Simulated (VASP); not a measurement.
# SiC, infrared activities and static dielectric tensor: which settings are enough?

SiC, F-43m (no. 216), 2 atoms in the cell. PBE, infrared activities and static dielectric tensor; PAW potentials Si, C (PBE set). VASP 6.6.1.

Wanted: optical frequencies within 3 cm⁻¹; ion-clamped dielectric constant, mean within 1 %; static dielectric constant, mean within 3 %; Born charges within 0.03 e.

Geometry: relaxed with this functional.

POSCAR:
```
SiC
1.0
    0.0000000000      2.1890702618      2.1890702618
    2.1890702618      0.0000000000      2.1890702618
    2.1890702618      2.1890702618      0.0000000000
Si C
1 1
Direct
    0.0000000000      0.0000000000      0.0000000000
    0.7500000000      0.7500000000      0.7500000000
```

The series start from k mesh: 10x10x10; Plane-wave cutoff (eV): 520; SCF threshold (eV): 1e-8; Method: perturbation theory (IBRION 8, LEPSILON); Projectors in real space: False. Each series keeps the choices made before it, and each single choice may use up half of a tolerance.

## k mesh

| k mesh | Optical frequencies, largest deviation (cm⁻¹) | Ion-clamped dielectric constant, mean | Static dielectric constant, mean | Born charges, largest deviation (e) | Time (s) |
|---|---|---|---|---|---|
| 6x6x6 | 0.4 | 7.595 | 11.03 | 0.041 | 30 |
| 8x8x8 | 0.1 | 7.149 | 10.51 | 0.008 | 30 |
| 10x10x10 | 0.0 | 7.037 | 10.38 | 0.002 | 62 |
| 12x12x12 | 0.0 | 7.01 | 10.35 | 0.000 | 86 |
| 16x16x16 (reference) | 0.0 | 7.001 | 10.34 | 0.000 | 188 |

Chosen: 12x12x12, the loosest value from which every tighter one stays within half of the tolerance.

## Plane-wave cutoff (eV)

| Plane-wave cutoff (eV) | Optical frequencies, largest deviation (cm⁻¹) | Ion-clamped dielectric constant, mean | Static dielectric constant, mean | Born charges, largest deviation (e) | Time (s) |
|---|---|---|---|---|---|
| 320 | 4.4 | 7.013 | 10.36 | 0.011 | 58 |
| 400 | 0.4 | 7.008 | 10.35 | 0.001 | 64 |
| 460 | 0.1 | 7.009 | 10.35 | 0.001 | 96 |
| 520 | 0.1 | 7.01 | 10.35 | 0.000 | 86 |
| 600 | 0.1 | 7.009 | 10.35 | 0.000 | 206 |
| 720 (reference) | 0.0 | 7.007 | 10.35 | 0.000 | 196 |

Chosen: 400.

## SCF threshold (eV)

| SCF threshold (eV) | Optical frequencies, largest deviation (cm⁻¹) | Ion-clamped dielectric constant, mean | Static dielectric constant, mean | Born charges, largest deviation (e) | Time (s) |
|---|---|---|---|---|---|
| 1e-5 | 0.1 | 7.008 | 10.35 | 0.000 | 52 |
| 1e-6 | 0.0 | 7.008 | 10.35 | 0.000 | 55 |
| 1e-7 | 0.0 | 7.008 | 10.35 | 0.000 | 68 |
| 1e-8 (reference) | 0.0 | 7.008 | 10.35 | 0.000 | 64 |

Chosen: 1e-5.

## Method

| Method | Optical frequencies, largest deviation (cm⁻¹) | Ion-clamped dielectric constant, mean | Static dielectric constant, mean | Born charges, largest deviation (e) | SCF iterations | Time (s) |
|---|---|---|---|---|---|---|
| perturbation theory (IBRION 8, LEPSILON) | 0.0 | 7.008 | 10.35 | 0.000 | 84 | 52 |
| IBRION 6 with LEPSILON | 1.2 | 7.008 | 10.34 | 0.000 | 75 | 38 |
| IBRION 8, LEPSILON, LPEAD | 0.0 | 6.998 | 10.34 | 0.001 | 66 | 42 |

Chosen: perturbation theory (IBRION 8, LEPSILON); no other choice that stays within half of the tolerance saves 30 % of the time.

## Projectors in real space

| Projectors in real space | Optical frequencies, largest deviation (cm⁻¹) | Ion-clamped dielectric constant, mean | Static dielectric constant, mean | Born charges, largest deviation (e) | SCF iterations | Time (s) |
|---|---|---|---|---|---|---|
| False | 0.0 | 7.008 | 10.35 | 0.000 | 84 | 52 |
| Auto | 2.4 | 7.008 | 10.37 | 0.000 | 84 | 98 |

Chosen: False.

## All choices together

| Input | Optical frequencies, largest deviation (cm⁻¹) | Ion-clamped dielectric constant, mean | Static dielectric constant, mean | Born charges, largest deviation (e) | Time (s) |
|---|---|---|---|---|---|
| program defaults, k mesh 6x6x6 (naive) | 9.4 | 7.588 | 11.13 | 0.046 | 8.5 |
| chosen settings | 0.4 | 7.008 | 10.35 | 0.000 | 52 |
| reference settings throughout | 0.0 | 6.999 | 10.34 | 0.000 | 400 |

The tolerance is met.

Values of the reference run: Optical frequencies: 775.8, 775.8, 775.8 cm⁻¹.

## The input

INCAR:
```
PREC     = Accurate       # precision mode
ENCUT    = 400            # plane-wave cutoff, eV
EDIFF    = 1E-5           # SCF threshold, eV
ISMEAR   = 0              # smearing method
SIGMA    = 0.02           # smearing width, eV
LREAL    = False          # projectors in reciprocal space
LASPH    = True           # aspherical terms in the spheres
ALGO     = Normal         # electronic algorithm
NELM     = 120            # most SCF steps
LWAVE    = False          # write WAVECAR
LCHARG   = False          # write CHGCAR
GGA      = PE             # functional
IBRION   = 8              # ionic algorithm
NSW      = 1              # ionic steps
LEPSILON = True           # dielectric tensor by DFPT
KPAR     = 2             
```

KPOINTS:
```
Automatic mesh
0
Gamma
  12 12 12
  0 0 0
```

Commands:
```
cat potpaw_PBE.64/Si/POTCAR potpaw_PBE.64/C/POTCAR > POTCAR
mpirun -np 2 vasp_std > vasp.out
```

Limits: differences of forces, stresses or dipoles magnify SCF noise, so a threshold of 1e-7 eV is safer than a looser one that happens to pass; the cell was relaxed beforehand at a higher cutoff and on a dense mesh; whether these settings would do for relaxing it wasn't tried.

The chosen input took VASP 6.6.1 52 s on 2 cores (Intel Xeon 6975P-C (Granite Rapids)), a shared host.

## An input that fails: local fields at Hartree level alone give no Born charges

It runs to its end, but its output holds no ionic response, so neither infrared activities nor a static dielectric tensor.

Changes against the starting input:
```
+ LRPA = True
```
